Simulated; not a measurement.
Input and output for Sn (square monolayer): DFT, PBE, all-electron LAPW, scalar-relativistic.

The layer was relaxed from a prototype, whose stability wasn't tested.

Command: `dft run input.yaml --threads 1 --pin off --max-ram 3584MiB --backend cpu --events-out ev --progress --plain --runs-dir out` It took 20 s on 1 thread of Intel(R) Xeon(R) Platinum 8259CL CPU @ 2.50GHz (Skylake/Cascade Lake), with other jobs on the host, peak memory 0.4 GiB.

```yaml
crystal:
  lattice:
    - [2.9707898472, 0.0, 0.0]
    - [0.0, 2.9707898472, 0.0]
    - [0.0, 0.0, 16.0]
  atoms:
    - { symbol: Sn, position: [0.0, 0.0, 0.5] }
kpoints:
  mp_grid: { grid: [10, 10, 1] }
  band_path:
    path:
      - [0.0, 0.0, 0.0]
      - [0.0, 0.5, 0.0]
      - [0.5, 0.5, 0.0]
      - [0.0, 0.0, 0.0]
      - [0.0, 0.0, 0.5]
      - [0.0, 0.5, 0.5]
      - [0.5, 0.5, 0.5]
      - [0.0, 0.0, 0.5]
      - [0.0, 0.5, 0.0]
    npoints: 14
scf:
  occupations: { method: fermi_dirac, width: 0.02 }
hamiltonian:
  xc: pbe
  pseudopotentials: { kind: all_electron, lapw: { basis_error: 0.001 } }
output:
  forces: true
  stress: true
  eigenvalues: true
  populations: true
  dos: { projected: true, de: 0.2, e_range: [-14, 8] }
efield:
  axis: 3
  amplitude: 0
  dipole_correction: true
```

Output:

```
Sn: projections on atomic orbitals take those of the free atom 1s2 2s2 2p6 3s2 3p6 3d10 4s2 4p6 4d10 5s2 5p2, of charge +0.00 (hamiltonian.pseudopotentials.projection_atoms)
LAPW: plane waves up to 7.622 Å⁻¹, error target 1.0e-3 eV per atom; small_component_spin mean_spin; Sn in spheres of 1.485 Å, 22 of its electrons in bands, Dirac shells [] (how accurate: hamiltonian.pseudopotentials.lapw.basis_error, Limitations)
Engine: dft
Pseudopotentials: kind: all_electron
Pseudopotential: Sn, LAPW, valence charge 22, lapw/all_electron/scalar/gaussian/Sn, Koelling and Harmon's equation, gaussian nucleus
Functional definition: PBE
  parameter kappa = 0.804
  parameter beta = 0.06672455060314922
  exchange = pbe_x(kappa = kappa, mu = beta*pi^2/3)
  correlation = pbe_c(beta = beta)
Crystal: 1 atoms, lattice volume = 141.209 Å³
Basis set: ecut = 221.34729779440843 eV, 1043 PW (Γ), exchange–correlation at level 2
Bands: 15, of which v1, the nominal top of the filled ones, is band 11 counted from 1 (10 counted from 0)
Symmetry: 8 space group operations
k-points: 21 of 100
Non-local potential: Sn, projectors of the file, none
Initial density: superposition of atomic densities (neutral atoms: chi_scale 0, normalization atom)
Initial wavefunctions: plane waves of lowest kinetic energy (no species holds an atomic orbital)
Functional: x = pbe(κ = 0.804, μ = 0.2195149727645171), c = pbe(β = 0.06672455060314922)
iter 1 solved again at ethr=6.25e-4 eV; its pass at ethr=1.00e-1 eV (dr2=1.37e-1 eV) is discarded
SCF iter   1: F=—  HF=-168088.905319 eV  |F-HF|=—  |Δ(HF+E_count)|=         —  Δρ=6.50e-3  dr2=1.40e-1  ethr=6.25e-4  p=-0.000 e·Å  D=-5.68e-16 V/Å  ΔV_dip=0.00 eV  dr2_dipole=6.27e-30  V_vac-E_F(+/−)=5.17/5.17 eV  ⟨swp⟩=3.4  Hψ=2064  notcnv=0
efield: sawtooth ramp at fractional position 0.9500 (placed from the atoms, in the widest stretch of the axis that holds none; the zero of the levels goes with the place), width 0.1000; the density the first Hamiltonian is built on has a dipole p = 0.000 e·Å; the dipole correction subtracts the counter field D = 3.96e-15 V/Å, which shifts the + side's vacuum level by -0.00 eV against the − side's; the planar-averaged density in the ramp window peaks in size at 2.4e-6 e/Å³
preconditioner: auto → LDOS  [insulator: Δε(μ)=0.469 eV  Ē_g=21.096 eV  σ=0.020 eV  W_gap=0.89  n_scr=10 (ndim 8)  ℏωp=11.7 eV  f_vac=0.708  D(μ)=0.89/eV (n_scr^D=4)  ε∞_Penn≈1.3  β→1.0]
iter 2 solved again at ethr=2.25e-5 eV; its pass at ethr=6.25e-4 eV (dr2=4.95e-3 eV) is discarded
SCF iter   2: F=—  HF=-168088.845313 eV  |F-HF|=—  |Δ(HF+E_count)|=   6.00e-2  Δρ=2.25e-3  dr2=4.92e-3  ethr=2.25e-5  p=0.000 e·Å  D=1.92e-14 V/Å  ΔV_dip=-0.00 eV  dr2_dipole=9.73e-28  V_vac-E_F(+/−)=4.40/4.40 eV  ⟨swp⟩=2.2  Hψ=1726  notcnv=0  defer=1
SCF iter   3: F=—  HF=-168088.851115 eV  |F-HF|=—  |Δ(HF+E_count)|=   5.80e-3  Δρ=4.75e-4  dr2=3.97e-4  ethr=2.23e-5  p=-0.000 e·Å  D=-1.52e-14 V/Å  ΔV_dip=0.00 eV  dr2_dipole=5.49e-27  V_vac-E_F(+/−)=4.21/4.21 eV  ⟨swp⟩=3.3  Hψ=1024  notcnv=0  defer=1
SCF iter   4: F=—  HF=-168088.846653 eV  |F-HF|=—  |Δ(HF+E_count)|=   4.46e-3  Δρ=3.50e-4  dr2=1.33e-4  ethr=1.80e-6  p=0.000 e·Å  D=1.55e-13 V/Å  ΔV_dip=-0.00 eV  dr2_dipole=2.13e-25  V_vac-E_F(+/−)=4.22/4.22 eV  ⟨swp⟩=3.0  Hψ=953  notcnv=0
SCF iter   5: F=—  HF=-168088.846889 eV  |F-HF|=—  |Δ(HF+E_count)|=   2.36e-4  Δρ=6.48e-5  dr2=4.65e-6  ethr=6.06e-7  p=-0.000 e·Å  D=-1.44e-12 V/Å  ΔV_dip=0.00 eV  dr2_dipole=2.04e-23  V_vac-E_F(+/−)=4.20/4.20 eV  ⟨swp⟩=3.0  Hψ=969  notcnv=0
SCF iter   6: F=—  HF=-168088.846899 eV  |F-HF|=—  |Δ(HF+E_count)|=   1.06e-5  Δρ=1.29e-5  dr2=2.06e-7  ethr=2.11e-8  p=0.000 e·Å  D=1.81e-11 V/Å  ΔV_dip=-0.00 eV  dr2_dipole=3.18e-21  V_vac-E_F(+/−)=4.20/4.20 eV  ⟨swp⟩=3.0  Hψ=895  notcnv=0
SCF iter   7: F=-168088.846900 eV  HF=-168088.846900 eV  |F-HF|=2.54e-8  |Δ(HF+E_count)|=   4.20e-7  Δρ=1.99e-6  dr2=3.40e-9  ethr=9.35e-10  p=-0.000 e·Å  D=-2.43e-10 V/Å  ΔV_dip=0.00 eV  dr2_dipole=5.74e-19  V_vac-E_F(+/−)=4.20/4.20 eV  ⟨swp⟩=3.0  Hψ=893  notcnv=0
SCF 1 converged in 7 iterations: F = -168088.846900 eV  dr2 = 3.40e-9
NSCF: frozen V_eff on 113 k-points
efield: sawtooth ramp at fractional position 0.9500 (kept from the solve that this one continues, or follows in the run), width 0.1000; the density the first Hamiltonian is built on has a dipole p = -0.000 e·Å; the dipole correction subtracts the counter field D = -2.43e-10 V/Å, which shifts the + side's vacuum level by +0.00 eV against the − side's; the planar-averaged density in the ramp window peaks in size at 4.9e-7 e/Å³
SCF converged after 7 iterations
Free energy (F): -168088.846900 eV
Harris-Foulkes:  -168088.846900 eV  (|F-HF|=2.54e-8)
Internal energy: -168088.845521 eV  (E = F + TS)
E sigma→0 (E₀):  -168088.846210 eV
Entropy (-TS):   -0.001379 eV (-1.379 meV/atom)
Fermi energy:    -0.722189 eV
Dipole field:    D = -0.000000 V/Å  (p = -0.000000 e·Å, saw-weighted, corrected)
Work function:   Φ+ = 4.1967 eV   Φ− = 4.1967 eV
Levels:          The Fermi level and band energies are counted from a zero that moves with the ramp; work functions are not
--- Per-component energies (eV) ---
  E_band       = -1017.541845
  E_kinetic    = 176782.833912
  E_xc         = -4496.736795
  E_efield     = 0.000000  (sawtooth field / dipole correction)
  E_electrostatic = -340374.942638  (all electrons and nuclei)
  E_smearing   = -0.001379  (= −TS)
  E_closure    = 0.000000  (closes the sum)
  E_atoms      = -168085.610346  (free atoms, spherical and without spin; not in F)
  Σ components = -168088.846900   (vs F -168088.846900, Δ=0.00e0)
  Basis errors (estimates in eV, not in F): energy 5.0e-4 per atom: plane waves 4.6e-4 (2.7e-4 summed), levels above the bands 8.3e-127, relativity 4.7e-8, radial functions 3.7e-5, core shells 7.1e-9; eigenvalues (radial functions only) 5.7e-7; not estimated: angular momenta, meshes, grids; target (lapw.basis_error) 1.0e-3; muffin-tin radii Sn 1.485 Å
--- Forces (eV/Å), atoms counted from 1 ---
  atom   1  Sn    -0.00000000     0.00000000    -0.00000000
  max |Σ_I F_I| component: 1.99e-10 eV/Å
--- Stress (GPa, compression-positive) ---
       -0.015654      -0.000000      -0.000000
       -0.000000      -0.015654      -0.000000
       -0.000000      -0.000000       0.000500
  P = ⅓ Tr σ = -0.0103 GPa (-0.103 kbar)
--- Band table (eV; the first three rows and the last of 21) ---
  k-point 0: bands = ["-130.1710", "-86.0028", "-85.9229", "-85.9229", "-22.4819", "-22.3424", "-22.1083", "-22.1083", "-21.9854", "-10.4388", "-2.8427", "2.2653", "3.3597", "3.7917", "5.8364"]
  k-point 1: bands = ["-130.1709", "-86.0027", "-85.9239", "-85.9228", "-22.4557", "-22.3270", "-22.1235", "-22.1070", "-21.9980", "-10.2667", "-2.6644", "2.4319", "3.5294", "3.9601", "4.6201"]
  k-point 2: bands = ["-130.1708", "-86.0025", "-85.9267", "-85.9226", "-22.4113", "-22.2624", "-22.1630", "-22.1037", "-22.0308", "-9.7479", "-2.1425", "1.7609", "2.9325", "4.0334", "4.4678"]
  k-point 20: bands = ["-130.1698", "-86.0013", "-85.9332", "-85.9332", "-22.2965", "-22.2438", "-22.2438", "-22.0966", "-21.8275", "-2.9013", "-1.7810", "-1.7810", "3.2303", "3.4748", "7.3744"]
--- Löwdin populations: 1 site ---
  site symbol       q [e]
     0     Sn     49.9637
  spilling = 0.000726 (of n_electrons = 50.000000)
```

populations.tsv:

```
# site	symbol	l	j	q
# orbitals = lowdin
# n_electrons = 50.000000
# spilling = 0.000726
# projection_atom_Sn: 1s2 2s2 2p6 3s2 3p6 3d10 4s2 4p6 4d10 5s2 5p2
0	Sn	0_1S	-	1.999999
0	Sn	0_2S	-	1.999958
0	Sn	0_3S	-	1.999364
0	Sn	0_4S	-	1.991330
0	Sn	0_5S	-	1.604759
0	Sn	1_2P	-	6.000000
0	Sn	1_3P	-	5.999967
0	Sn	1_4P	-	5.996200
0	Sn	1_5P	-	2.377790
0	Sn	2_3D	-	9.999999
0	Sn	2_4D	-	9.994330
```

Next run (cell and atoms relaxed in the plane), as changes to the input before:

```diff
-    - [0.0, 0.0, 16.0]
+    - [0.0, 0.0, 23.8]
   atoms:
-    - { symbol: Sn, position: [0.0, 0.0, 0.5] }
+    - { symbol: Sn, position: [0.0, 0.0, 0.462184874] }
+  periodic: [true, true, false]
 kpoints:
   mp_grid: { grid: [10, 10, 1] }
-  band_path:
-    path:
-      - [0.0, 0.0, 0.0]
-      - [0.0, 0.5, 0.0]
-      - [0.5, 0.5, 0.0]
-      - [0.0, 0.0, 0.0]
-      - [0.0, 0.0, 0.5]
-      - [0.0, 0.5, 0.5]
-      - [0.5, 0.5, 0.5]
-      - [0.0, 0.0, 0.5]
-      - [0.0, 0.5, 0.0]
-    npoints: 14
 scf:
   stress: true
-  eigenvalues: true
-  populations: true
-  dos: { projected: true, de: 0.2, e_range: [-14, 8] }
-efield:
-  axis: 3
-  amplitude: 0
-  dipole_correction: true
+relax:
+  f_tol: 0.01
+  max_steps: 12
+  cell: {}
```

Results part of the output:

```
basis re-selected at this cell: Δ(F+E_penalty+E_count) = -9.022e-10 eV, ΔP = +0.000 N/m vs the last step (what re-selecting the basis moved, after the strain that the cell walked since its last selection, with what the two solves' SCF thresholds leave and, on support functions, any second-order correction that the steps lacked; it is no measure of the basis error at this ecutwfc). This SCF's stress stands 2.47e-2 N/m from its target on what of the cell is left free (relax.cell.stress_2d_tol is 5.00e-2 N/m) and its largest allowed force component is 0.00e0 eV/Å (relax.f_tol is 1.00e-2 eV/Å): within both
SCF converged after 2 iterations
Free energy (F): -168088.846851 eV
Harris-Foulkes:  -168088.846851 eV  (|F-HF|=5.12e-9)
Internal energy: -168088.845472 eV  (E = F + TS)
E sigma→0 (E₀):  -168088.846162 eV
Entropy (-TS):   -0.001379 eV (-1.379 meV/atom)
Fermi energy:    -4.196751 eV
--- Per-component energies (eV) ---
  E_band       = -1093.981395
  E_kinetic    = 176782.841888
  E_xc         = -4496.736884
  E_electrostatic = -340374.950476  (all electrons and nuclei)
  E_smearing   = -0.001379  (= −TS)
  E_closure    = 0.000000  (closes the sum)
  E_atoms      = -168085.610346  (free atoms, spherical and without spin; not in F)
  Σ components = -168088.846851   (vs F -168088.846851, Δ=0.00e0)
  Basis errors (estimates in eV, not in F): energy 4.9e-4 per atom: plane waves 4.6e-4 (2.7e-4 summed), levels above the bands 4.1e-114, relativity 4.6e-8, radial functions 2.9e-5, core shells 1.8e-8; eigenvalues (radial functions only) 2.6e-7; not estimated: angular momenta, meshes, grids; target (lapw.basis_error) 1.0e-3; muffin-tin radii Sn 1.441 Å
--- Forces (eV/Å), atoms counted from 1 ---
  atom   1  Sn     0.00000000     0.00000000     0.00000000
  max |Σ_I F_I| component: 6.16e-29 eV/Å
--- 2D stress c σ (N/m, compression-positive) ---
       -0.024655      -0.000000       0.000000
       -0.000000      -0.024655       0.000000
        0.000000       0.000000       0.000000
  P = ½ c Tr σ = -0.0247 N/m
--- Relaxed structure (1 steps of the walk, 1 accepted, 1 SCFs on fresh bases) ---
  F+E_penalty+E_count = -168088.84685104 eV   max|allowed force component| = 0.000e0 eV/Å   (the final SCF, on the basis selected at the relaxed cell)
  cell:  # Å, volume = 210.0491 Å³
    - [2.9707898472, 0.0, 0.0]
    - [0.0, 2.9707898472, 0.0]
    - [0.0, 0.0, 23.8]
  atoms:
    - { symbol: Sn, position: [0.0, 0.0, 0.46218487399999997] }
```

Next run (field of 0.1 V/Å along the normal), as changes to the input before:

```diff
-    - [0.0, 0.0, 23.8]
+    - [0.0, 0.0, 16.0]
   atoms:
-    - { symbol: Sn, position: [0.0, 0.0, 0.462184874] }
-  periodic: [true, true, false]
+    - { symbol: Sn, position: [0.0, 0.0, 0.5] }
 kpoints:
   mp_grid: { grid: [10, 10, 1] }
+  band_path:
+    path:
+      - [0.0, 0.0, 0.0]
+      - [0.0, 0.5, 0.0]
+      - [0.5, 0.5, 0.0]
+      - [0.0, 0.0, 0.0]
+      - [0.0, 0.0, 0.5]
+      - [0.0, 0.5, 0.5]
+      - [0.5, 0.5, 0.5]
+      - [0.0, 0.0, 0.5]
+      - [0.0, 0.5, 0.0]
+    npoints: 8
 scf:
   stress: true
-relax:
-  f_tol: 0.01
-  max_steps: 12
-  cell: {}
+  eigenvalues: true
+efield:
+  axis: 3
+  amplitude: 0.1
+  dipole_correction: true
```

Results part of the output:

```
SCF 1 converged in 8 iterations: F = -168088.847787 eV  dr2 = 2.41e-9
NSCF: frozen V_eff on 65 k-points
efield: sawtooth ramp at fractional position 0.9500 (kept from the solve that this one continues, or follows in the run), width 0.1000; the density the first Hamiltonian is built on has a dipole p = 0.018 e·Å; the dipole correction subtracts the counter field D = 2.27e-2 V/Å, which shifts the + side's vacuum level by -0.36 eV against the − side's; the planar-averaged density in the ramp window peaks in size at 6.5e-7 e/Å³
SCF converged after 8 iterations
Free energy (F): -168088.847787 eV
Harris-Foulkes:  -168088.847787 eV  (|F-HF|=2.69e-8)
Internal energy: -168088.846407 eV  (E = F + TS)
E sigma→0 (E₀):  -168088.847097 eV
Entropy (-TS):   -0.001380 eV (-1.380 meV/atom)
Fermi energy:    -0.723177 eV
Dipole field:    D = 0.022739 V/Å  (p = 0.017745 e·Å, saw-weighted, corrected)
Work function:   not extracted (applied field tilts the vacuum); planar V_es + V_field profile in the machine report
Levels:          The Fermi level and band energies are counted from a zero that moves with the ramp; work functions are not
--- Per-component energies (eV) ---
  E_band       = -1017.564588
  E_kinetic    = 176782.835682
  E_xc         = -4496.736430
  E_efield     = -0.001573  (sawtooth field / dipole correction)
  E_electrostatic = -340374.944087  (all electrons and nuclei)
  E_smearing   = -0.001380  (= −TS)
  E_closure    = 0.000000  (closes the sum)
  E_atoms      = -168085.610346  (free atoms, spherical and without spin; not in F)
  Σ components = -168088.847787   (vs F -168088.847787, Δ=0.00e0)
  Basis errors (estimates in eV, not in F): energy 5.0e-4 per atom: plane waves 4.6e-4 (2.7e-4 summed), levels above the bands 8.3e-127, relativity 4.7e-8, radial functions 3.7e-5, core shells 7.1e-9; eigenvalues (radial functions only) 5.7e-7; not estimated: angular momenta, meshes, grids; target (lapw.basis_error) 1.0e-3; muffin-tin radii Sn 1.485 Å
--- Forces (eV/Å), atoms counted from 1 ---
  atom   1  Sn    -0.00000000    -0.00000000    -0.00000080
  max |Σ_I F_I| component: 8.03e-7 eV/Å
--- Stress (GPa, compression-positive) ---
       -0.014599      -0.000000      -0.000000
       -0.000000      -0.014599      -0.000000
       -0.000000      -0.000000       0.000504
  P = ⅓ Tr σ = -0.0096 GPa (-0.096 kbar)
--- Band table (eV; the first three rows and the last of 21) ---
  k-point 0: bands = ["-130.1720", "-86.0038", "-85.9239", "-85.9239", "-22.4829", "-22.3434", "-22.1093", "-22.1093", "-21.9865", "-10.4398", "-2.8438", "2.2348", "3.3229", "3.8057", "5.8701"]
  k-point 1: bands = ["-130.1720", "-86.0038", "-85.9249", "-85.9238", "-22.4568", "-22.3281", "-22.1245", "-22.1081", "-21.9990", "-10.2677", "-2.6655", "2.4016", "3.4921", "3.9745", "4.6190"]
  k-point 2: bands = ["-130.1718", "-86.0036", "-85.9277", "-85.9236", "-22.4123", "-22.2634", "-22.1641", "-22.1048", "-22.0318", "-9.7489", "-2.1436", "1.7599", "2.9027", "3.9961", "4.4812"]
  k-point 20: bands = ["-130.1709", "-86.0023", "-85.9342", "-85.9342", "-22.2975", "-22.2449", "-22.2449", "-22.0976", "-21.8285", "-2.9023", "-1.7820", "-1.7820", "3.2294", "3.4738", "7.3727"]
```

Next run (spin-orbit coupling on), as changes to the input before:

```diff
   axis: 3
-  amplitude: 0.1
+  amplitude: 0
   dipole_correction: true
+magnetization:
+  noncollinear: true
+  spin_orbit: true
```

Results part of the output:

```
SCF 1 converged in 8 iterations: F = -168138.004648 eV  dr2 = 6.14e-9
NSCF: frozen V_eff on 65 k-points
efield: sawtooth ramp at fractional position 0.9500 (kept from the solve that this one continues, or follows in the run), width 0.1000; the density the first Hamiltonian is built on has a dipole p = 0.000 e·Å; the dipole correction subtracts the counter field D = 3.89e-8 V/Å, which shifts the + side's vacuum level by -0.00 eV against the − side's; the planar-averaged density in the ramp window peaks in size at 4.8e-7 e/Å³
SCF converged after 8 iterations
Magnetization: |M| = 0.0000 μB,  M = (+0.0000, +0.0000, +0.0000) μB
Absolute magnetization: 0.0000 μB (∫|m|)
  site 0: m = (+0.0000, +0.0000, +0.0000) μB, |m| = 0.0000 μB  (R = 1.49 Å)
Free energy (F): -168138.004648 eV
Harris-Foulkes:  -168138.004648 eV  (|F-HF|=3.11e-8)
Internal energy: -168138.001048 eV  (E = F + TS)
E sigma→0 (E₀):  -168138.002848 eV
Entropy (-TS):   -0.003599 eV (-3.599 meV/atom)
Fermi energy:    -0.747379 eV
Dipole field:    D = 0.000000 V/Å  (p = 0.000000 e·Å, saw-weighted, corrected)
Work function:   Φ+ = 4.2299 eV   Φ− = 4.2299 eV
Levels:          The Fermi level and band energies are counted from a zero that moves with the ramp; work functions are not
--- Per-component energies (eV) ---
  E_band       = -1019.232695
  E_kinetic    = 177033.413167
  E_xc         = -4499.060022
  E_efield     = 0.000000  (sawtooth field / dipole correction)
  E_electrostatic = -340672.354193  (all electrons and nuclei)
  E_smearing   = -0.003599  (= −TS)
  E_closure    = 0.000000  (closes the sum)
  E_atoms      = -168134.743614  (free atoms, spherical and without spin; not in F)
  Σ components = -168138.004648   (vs F -168138.004648, Δ=0.00e0)
  Basis errors (estimates in eV, not in F): energy 4.9e-4 per atom: plane waves 4.6e-4 (2.8e-4 summed), levels above the bands 7.1e-128, relativity 1.2e-7, radial functions 2.8e-5, core shells 7.1e-9; eigenvalues (radial functions only) 5.0e-7; not estimated: angular momenta, meshes, grids; target (lapw.basis_error) 1.0e-3; muffin-tin radii Sn 1.485 Å
--- Forces (eV/Å), atoms counted from 1 ---
  atom   1  Sn     0.00000000     0.00000000     0.00000006
  max |Σ_I F_I| component: 6.27e-8 eV/Å
--- Stress (GPa, compression-positive) ---
       -0.078591      -0.000000      -0.000000
       -0.000000      -0.078591      -0.000000
       -0.000000      -0.000000       0.000506
  P = ⅓ Tr σ = -0.0522 GPa (-0.522 kbar)
--- Band table (eV; the first three rows and the last of 21) ---
  k-point 0: bands = ["-130.1600", "-130.1600", "-91.2173", "-91.2173", "-83.6727", "-83.6727", "-83.6261", "-83.6261", "-22.9052", "-22.9052", "-22.8534", "-22.8534", "-21.8753", "-21.8753", "-21.8388", "-21.8388", "-21.6582", "-21.6582", "-10.4700", "-10.4700", "-2.8738", "-2.8738", "2.2664", "2.2664", "3.3609", "3.3609", "3.7983", "3.7983", "5.8046", "5.8046"]
  k-point 1: bands = ["-130.1600", "-130.1600", "-91.2176", "-91.2176", "-83.6729", "-83.6729", "-83.6267", "-83.6267", "-22.8934", "-22.8934", "-22.8493", "-22.8493", "-21.8703", "-21.8703", "-21.8351", "-21.8351", "-21.6678", "-21.6678", "-10.2981", "-10.2981", "-2.6959", "-2.6959", "2.4328", "2.4328", "3.5281", "3.5281", "3.9666", "3.9666", "4.5385", "4.5385"]
  k-point 2: bands = ["-130.1598", "-130.1598", "-91.2181", "-91.2181", "-83.6733", "-83.6733", "-83.6282", "-83.6282", "-22.8777", "-22.8777", "-22.8299", "-22.8299", "-21.8605", "-21.8605", "-21.8175", "-21.8175", "-21.6900", "-21.6900", "-9.7800", "-9.7800", "-2.1763", "-2.1763", "1.7052", "1.7052", "2.9333", "2.9333", "4.0374", "4.0374", "4.4743", "4.4743"]
  k-point 20: bands = ["-130.1589", "-130.1589", "-91.2219", "-91.2219", "-83.6756", "-83.6756", "-83.6382", "-83.6382", "-22.8291", "-22.8291", "-22.7894", "-22.7894", "-21.8715", "-21.8715", "-21.7486", "-21.7486", "-21.5729", "-21.5729", "-2.9255", "-2.9255", "-2.0691", "-2.0691", "-1.6170", "-1.6170", "3.2184", "3.2184", "3.4388", "3.4388", "7.3444", "7.3444"]
```
